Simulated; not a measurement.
The calculation used DFT PBE, scalar-relativistic, plane waves, PAW. All cells share a 420 eV cutoff and Γ-centred k meshes spaced at most about 0.3 Å⁻¹ (about 0.25 or finer for metals, 2π included). No spin polarisation in the final relaxations.

All energies are static (0 K, no zero-point motion).

Two forms of La2OF2 were relaxed alike.

1.

```yaml
crystal:
  lattice:
    - [4.12105, 0.00000, 0.00000]
    - [-2.06053, 3.56894, 0.00000]
    - [0.00000, 0.00000, 6.65946]
  atoms:
    - { symbol: La, position: [0.66667, 0.33333, 0.21285] }
    - { symbol: La, position: [0.33333, 0.66667, 0.78715] }
    - { symbol: O, position: [0.00000, 0.00000, 0.00000] }
    - { symbol: F, position: [0.66667, 0.33333, 0.79391] }
    - { symbol: F, position: [0.33333, 0.66667, 0.20609] }
```

2.

```yaml
crystal:
  lattice:
    - [3.64753, 0.00000, 0.00000]
    - [-1.82377, 3.15886, 0.00000]
    - [0.00000, 0.00000, 17.11981]
  atoms:
    - { symbol: La, position: [0.00000, 0.00000, 0.65895] }
    - { symbol: La, position: [0.00000, 0.00000, 0.34105] }
    - { symbol: La, position: [0.00000, 0.00000, 0.15895] }
    - { symbol: La, position: [0.00000, 0.00000, 0.84105] }
    - { symbol: O, position: [0.66667, 0.33333, 0.75000] }
    - { symbol: O, position: [0.33333, 0.66667, 0.25000] }
    - { symbol: F, position: [0.66667, 0.33333, 0.08146] }
    - { symbol: F, position: [0.33333, 0.66667, 0.91854] }
    - { symbol: F, position: [0.33333, 0.66667, 0.58146] }
    - { symbol: F, position: [0.66667, 0.33333, 0.41854] }
```

Problem. Which would you expect to be lower, and how large is the difference?

Solution. Cell 1 is lower, by 41 meV/atom. Cell 1 has space group P-3m1 (No. 164), 19.6 Å³/atom and a gap of 0.30 eV on its mesh; cell 2 has space group P6_3/mmc (No. 194), 19.7 Å³/atom and no gap. Counting F or O atoms around La (for each partner element, those within 1.25 times its shortest distance or 1.15 times the sum of covalent radii, where it is the nearest in units of that sum or under 1.3), cell 1 has La 7 and cell 2 has La 6. In cell 1, around La lie 3 F at 2.38 Å, 3 O at 2.77 Å and 1 F at 2.79 Å; O has 6 F at 2.75 Å and 6 La at 2.77 Å; F has 3 La at 2.38 Å, 3 O at 2.75 Å and 1 La at 2.79 Å. In cell 2, around La lie 3 F at 2.49 Å and 3 O at 2.62 Å; around O lie 6 La at 2.62 Å; around F lie 3 La at 2.49 Å. Both come from invented guesses. A third cell relaxed alike, in P-3m1, lies 185 meV/atom below the lower of the two.

Kohn–Sham gaps at this level usually fall short of measured ones. Cells relaxed within their symmetry can be saddle points.

Run times: 3 of the runs behind this (PBE cell relaxation; inputs of 5 to 10 atoms) took 3.4 to 19 min of wall time each, on one thread of Intel Xeon at 2.5 GHz (Skylake/Cascade Lake). Launch command: `dft run input.yaml --threads 1 --pin off --max-ram 2560MiB --backend cpu --events-out ev --progress --plain --runs-dir out`. The hosts were shared with other jobs. The program was a development build.
